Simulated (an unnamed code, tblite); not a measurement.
# CaCd₂P₂ with GFN2-xTB from a Python script

These are simulated results from tblite 0.8.0, not measurements. The cell was built from a prototype and was relaxed with r2SCAN in plane waves (unnamed code). It may be hypothetical. All runs are without spin polarisation.

It is trigonal, P-3m1 (No. 164); conventional cell a = 4.288 Å, c = 7.041 Å, 22.43 Å³ an atom. Around Ca lie 6 P at 3.00 Å; around Cd lie 4 P at 2.62–2.80 Å; around P lie 4 Cd at 2.62–2.80 Å and 3 Ca at 3.00 Å.

tblite solves periodic systems at the zone centre alone, so the script builds a cluster of 3×3×2 conventional cells (90 atoms), which folds in a coarse mesh of k points.

Input script:

```python
import json
from ase import Atoms
from ase.build import make_supercell
from ase.units import Bohr, GPa, Hartree
from tblite.interface import Calculator

atoms = Atoms(['Ca', 'Cd', 'Cd', 'P', 'P'],
              cell=[[4.28830115, 0.0, 0.0], [-2.14415057, 3.71377773, 0.0], [0.0, 0.0, 7.04131161]],
              scaled_positions=[[0.0, 0.0, 0.0], [0.333333333, 0.666666667, 0.638213014], [0.666666667, 0.333333333, 0.361786986], [0.333333333, 0.666666667, 0.240841723], [0.666666667, 0.333333333, 0.759158277]],
              pbc=True)
cluster = make_supercell(atoms, [[3, 0, 0], [0, 3, 0], [0, 0, 2]])
calc = Calculator('GFN2-xTB', cluster.numbers, cluster.positions / Bohr, lattice=cluster.cell[:] / Bohr, periodic=cluster.pbc)
calc.set('temperature', 0.02 / Hartree)
calc.set('max-iter', 150)
res = calc.singlepoint()
levels = res.get('orbital-energies') * Hartree
nv = round(res.get('orbital-occupations').sum() / 2)
cells = len(cluster) // len(atoms)
out = {'energy_per_cell': res.get('energy') * Hartree / cells, 'homo': levels[nv - 1], 'lumo': levels[nv],
       'stress': (-res.get('virial') * Hartree / cluster.get_volume() / GPa).tolist(), 'charges': res.get('charges')[:len(atoms)].tolist(), 'electrons': 2 * nv / cells}
json.dump(out, open('results.json', 'w'))
for key, value in out.items():
    print(key, value)
```

Command: `python run.py`.

What it printed:

```
------------------------------------------------------------
  cycle        total energy    energy error   density error
------------------------------------------------------------
      1     -106.2188658014  -1.0657605E+02   5.6814296E-01
      2     -113.3329676642  -7.1141019E+00   3.4994675E-01
      3     -96.67831544114   1.6654652E+01   6.3535668E-01
      4     -120.4504146750  -2.3772099E+01   1.6824589E-01
      5     -122.3915547172  -1.9411400E+00   5.1393547E-02
      6     -122.4223835784  -3.0828861E-02   7.0578943E-02
      7     -122.5198398908  -9.7456312E-02   6.1386206E-02
      8     -122.6116492313  -9.1809341E-02   2.6779499E-02
      9     -122.6092080234   2.4412079E-03   1.0957129E-02
     10     -122.6104526731  -1.2446497E-03   9.3117934E-03
     11     -122.6116211582  -1.1684851E-03   8.7037124E-03
     12     -122.6119175867  -2.9642855E-04   2.5689350E-03
     13     -122.6119147016   2.8851019E-06   1.5330783E-03
     14     -122.6119512564  -3.6554793E-05   4.0519796E-04
     15     -122.6119530864  -1.8299291E-06   3.5051455E-04
     16     -122.6119514734   1.6129357E-06   3.9493442E-04
     17     -122.6119536354  -2.1619217E-06   3.4041921E-04
     18     -122.6119567943  -3.1589288E-06   2.0105856E-04
     19     -122.6119571289  -3.3463472E-07   1.4666045E-04
     20     -122.6119570328   9.6088613E-08   1.6827342E-04
     21     -122.6119573955  -3.6264845E-07   4.0835752E-05
     22     -122.6119573705   2.4995700E-08   5.1655833E-05
     23     -122.6119574356  -6.5143382E-08   2.7678888E-05
     24     -122.6119574474  -1.1745911E-08   1.9451648E-05
------------------------------------------------------------

energy_per_cell -185.35785029464682
homo -9.028801662416798
lumo -7.64817408206646
stress [[3.762719927226141, -6.51763535460392e-05, -1.0529889300837147e-05], [-6.517635354619586e-05, 3.7626447682867785, -1.540292186747129e-05], [-1.0529889300835896e-05, -1.5402921867281943e-05, 4.012800534078273]]
charges [0.6964248121033697, 0.39099561530821025, 0.39100170251525734, -0.739272015316964, -0.739251176613918]
electrons 16.0
```

The cycle table is in hartree for the whole cluster, and the lines after it are in eV (the energy for one cell). The printed stress is in GPa and positive in compression, and the pressure is its mean diagonal.

GFN2-xTB gives a gap of 1.38 eV. On the same cell, plane-wave PBE (unnamed code, 12×12×4 k points and the special points) gives a gap of 0.87 eV and r2SCAN a gap of 1.34 eV; on shared hosts these took about 20 and 50 core-seconds on the 5-atom cell. Semilocal gaps usually lie below measured ones. xTB was fitted to molecules, so gaps, charges and pressures of solids can be far off, and the gap also depends on the size of the cluster.

The same script was run on cells scaled at fixed shape and fractional coordinates:

```
volume (Å³/atom)  energy (meV/atom)  pressure (GPa, positive in compression)  gap (eV)
           19.74              125.4                                    12.13      2.19
           21.08               45.8                                     7.20      1.86
           22.43                0.0                                     3.85      1.38
           23.77              -21.3                                     1.36      0.78
           25.12              -50.8                                    -0.57      0.32
```

The pressure crosses zero near 24.7 Å³/atom, but the curve is too rough for a fit. 

xTB was fitted mostly to molecules, and a small cluster samples few k points, so gaps, pressures and kinks along a curve can be far from a solid's.

The runs are scalar-relativistic, without spin-orbit coupling.
